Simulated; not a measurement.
All numbers below come from DFT PBE, scalar-relativistic, plane waves, PAW. All cells share a 420 eV cutoff and Γ-centred k meshes spaced at most about 0.3 Å⁻¹ (about 0.25 or finer for metals, 2π included). No spin polarisation.

These are static total energies at zero pressure.

Question: Which of these relaxed structures of CdGa2O2 is the lowest in energy?
A.

Space group P-1 (No. 2). a = 3.289 Å, b = 4.071 Å, c = 7.104 Å, α = 74.74°, β = 86.19°, γ = 89.99°
| atom | site | symmetry | x | y | z |
| --- | --- | --- | --- | --- | --- |
| Cd | 1a | -1 | 0.0000 | 0.0000 | 0.0000 |
| Ga | 2i | 1 | 0.7668 | 0.8070 | 0.3735 |
| O | 2i | 1 | 0.7525 | 0.2656 | 0.4669 |

B.

Space group P-3m1 (No. 164). a = 3.105 Å, b = 3.105 Å, c = 9.365 Å, α = 90.00°, β = 90.00°, γ = 120.00°
| atom | site | symmetry | x | y | z |
| --- | --- | --- | --- | --- | --- |
| Cd | 1a | -3m. | 0.0000 | 0.0000 | 0.0000 |
| Ga | 2d | 3m. | 0.6667 | 0.3333 | 0.7385 |
| O | 2d | 3m. | 0.3333 | 0.6667 | 0.6585 |

Answer: A. The other, B, lies 59 meV/atom higher. Counting O atoms around Cd and Ga (those within 1.25 times the shortest such distance or 1.15 times the sum of covalent radii, 1.27 where that leaves under three; a plus sign parts nearer from farther groups; the shortest distance is added where it exceeds 1.18 times the sum of covalent radii): A has Cd 6+6 from 3.8 Å, Ga 4; B has Cd 6 from 3.7 Å, Ga 3. Both come from invented guesses.

Weakly bound directions are ill-defined at this level, which has no dispersion term (P-3m1), and this can change margins and order among such cells. Cells relaxed within their symmetry can be saddle points. Some candidate types were left out of the draw beforehand, so a known form may be missing.
